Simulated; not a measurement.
**Trial structures of ScAlN₂: starts and ends**

The calculation used an electronic-structure code, DFT PBE, scalar-relativistic, plane waves, PAW. All cells share a 420 eV cutoff and Γ-centred k meshes spaced at most about 0.3 Å⁻¹ (about 0.25 or finer for metals, 2π included). No spin polarisation in the final relaxations.

Each guess was relaxed in cell and atoms at zero pressure, within the symmetry of its start. All energies are static (0 K, no zero-point motion). Coordination counts N atoms around Al and Sc (those within 1.25 times the shortest such distance or 1.15 times the sum of covalent radii; a plus sign parts nearer from farther groups; the shortest distance is added where it exceeds 1.18 times the sum of covalent radii).

```csv
guess,made from,start group,V start (Å³/atom),end group,V end (Å³/atom),coordination at the end,gap on mesh (eV),E over the lowest end (meV/atom)
1,ScAgSe2 type,P-3m1,12.5,P-3m1,10.2,"Sc 6, Al 6",0.93,0
2,random cell,Cmmm,16.7,?,?,?,?,?
3,LiAgO2 type,Pmmm,14.1,Pmmm,12.9,"Sc 4, Al 4",0,612
4,random cell,P-6m2,16.5,P-6m2,14.0,"Sc 6, Al 2",0.06,614
```

Guess 2 as it starts:

Space group Cmmm (No. 65). a = 4.746 Å, b = 6.526 Å, c = 4.326 Å, α = 90.00°, β = 90.00°, γ = 90.00°
```csv
atom,site,symmetry,x,y,z
Sc,2c,mmm,0.5000,0.0000,0.5000
Al,2d,mmm,0.0000,0.0000,0.5000
N,4g,2mm,0.3275,0.0000,0.0000
```

**Question.** Predict the end of this guess and its energy over the lowest end.

**Answer.** It ends in space group Cmmm (No. 65), with a = 5.485 Å, b = 6.061 Å, c = 4.274 Å, 17.8 Å³/atom and no gap. It lies 1.45 eV/atom over the lowest end, above guess 4 and so the highest of the set. Counting N atoms around Al and Sc, this end has Sc 4, Al 4+8 from 3.0 Å and the lowest (guess 1) has Sc 6, Al 6. This end holds N–N pairs (shortest 1.23 Å); in the lowest (guess 1) the shortest N–N distance is 2.96 Å.

```
CELL_PARAMETERS angstrom
2.74269 -3.03053 0.00000
2.74269 3.03053 0.00000
0.00000 0.00000 4.27357
ATOMIC_POSITIONS crystal
Sc 0.50000 0.50000 0.50000
Al 0.00000 0.00000 0.50000
N 0.38746 0.38746 0.00000
N 0.61254 0.61254 0.00000
```

The zero of energy is the elements' standard structures at the same level (N₂ as a molecule); no fitted shifts are applied.

**Question.** Is the lowest end bound against the elements?

**Answer.** Yes: its formation energy is −1.259 eV/atom. It lies below the elements, which doesn't yet make it stable against other compounds or structures.

For metals, differences of a few meV/atom aren't resolved. Kohn–Sham gaps at this level usually fall short of measured ones. Cells relaxed within their symmetry can be saddle points. A lower structure may well exist outside this small set. Some types were kept out of the candidates beforehand, so the set may lack a known form.

Guess 2 ends not as an ordinary nitride but as a metal-rich framework holding N₂ units. Its N–N distance of 1.23 Å is longer than in free N₂ and close to a double bond, which suggests charge transfer into the π* orbitals, roughly a diazenide. Nitrogen is thus far from fully reduced, and electrons left in metal and π* states would account for the missing gap. Aluminium, with its nearest N at 3.0 Å, is hardly bonded to nitrogen at all.

In guess 1 the N atoms are well separated, and Sc³⁺, Al³⁺ and N³⁻ give filled N 2p states below empty metal states, with strong ionic and polar covalent bonding in a dense six-coordinate arrangement. The penalty of 1.45 eV/atom exceeds the binding of guess 1, so guess 2 lies above the elements, whereas guesses 3 and 4 remain below them. The four-coordinate end of guess 3 doesn't stand for wurtzite-like order, so its energy doesn't settle the known competition between tetrahedral and octahedral Sc–Al nitrides.

Timing: 4 of the runs behind this (PBE cell relaxation; inputs of 4 atoms) took 14 to 87 s of wall time each, on one thread of Arm Neoverse V2. Launch command: `dft run input.yaml --threads 1 --pin off --max-ram 2560MiB --backend cpu --events-out ev --progress --plain --runs-dir out`. The hosts were shared, and the program was a development build.
